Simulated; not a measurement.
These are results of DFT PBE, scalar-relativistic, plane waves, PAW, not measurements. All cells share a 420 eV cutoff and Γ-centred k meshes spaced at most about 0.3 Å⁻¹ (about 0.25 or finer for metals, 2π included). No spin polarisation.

Each guess is relaxed in cell and atoms at zero pressure, on a coarse mesh first where it starts far from rest and then on a converged one. The steps can't lower the symmetry of the start, but it can rise. Energies are static (0 K, no zero-point motion).

Two unrelaxed guesses for HfSi2N2:

A.

```xyz
5
Lattice="3.9744 0.0000 0.0000 0.0000 3.9744 0.0000 0.0000 0.0000 5.3253" Properties=species:S:1:pos:R:3 pbc="T T T"
Hf    1.9872    1.9872    0.0000
Si    0.0000    1.9872    2.6627
Si    1.9872    0.0000    2.6627
N     1.9872    1.9872    2.0385
N     1.9872    1.9872    3.2868
```

B.

```xyz
5
Lattice="0.0000 2.4772 5.4606 2.4502 0.0000 5.4606 2.4502 2.4772 0.0000" Properties=species:S:1:pos:R:3 pbc="T T T"
Hf    0.0000    0.0000    0.0000
Si    3.6753    3.7158    8.1909
Si    1.2251    1.2386    2.7303
N     2.4502    2.4772    3.9447
N     2.4502    2.4772    6.9765
```

Question: Which guess leads to the lower structure, and by how much?

Answer: B ends lower, by 0.53 eV/atom. A: P4/mmm at 16.8 Å³/atom → P4/mmm at 19.8 Å³/atom; B: Fmmm at 13.3 Å³/atom → Fmmm at 11.9 Å³/atom. Counting N atoms around Hf and Si (those within 1.25 times the shortest such distance or 1.15 times the sum of covalent radii, 1.27 where that leaves under three; the shortest distance is added where it exceeds 1.18 times the sum of covalent radii), the end of A has Hf 2, Si 4 from 2.3 Å and the end of B has Hf 6, Si 4. The end of A holds N–N pairs (shortest 1.32 Å); the end of B holds Si–Si chains (shortest 2.29 Å). End of A. Conventional cell: a = 4.314 Å, c = 5.319 Å. Around Hf lie 2 N at 2.00 Å; Si has 4 N at 2.26 Å; around N lie 1 N at 1.32 Å, 1 Hf at 2.00 Å and 4 Si at 2.26 Å. End of B. Conventional cell: a = 4.589 Å, b = 6.841 Å, c = 7.611 Å. Around Hf lie 2 N at 2.46 Å, 4 N at 2.66 Å and 8 Si at 2.80 Å; around Si lie 4 N at 2.13 Å, 2 Si at 2.29 Å and 4 Hf at 2.80 Å; N has 4 Si at 2.13 Å, 1 Hf at 2.46 Å, 3 N at 2.55–2.69 Å and 2 Hf at 2.66 Å.

Ends held by symmetry can be saddle points. Neither end is the lowest form computed: that has space group P-3m1 (No. 164) and lies 0.74 eV/atom below the better end. Even the lowest of the cells shown lies +0.44 eV/atom against the elements. These runs have no spin–orbit coupling, which can matter for Hf. Some candidate types were left out of the draw beforehand, so a known form may be missing.
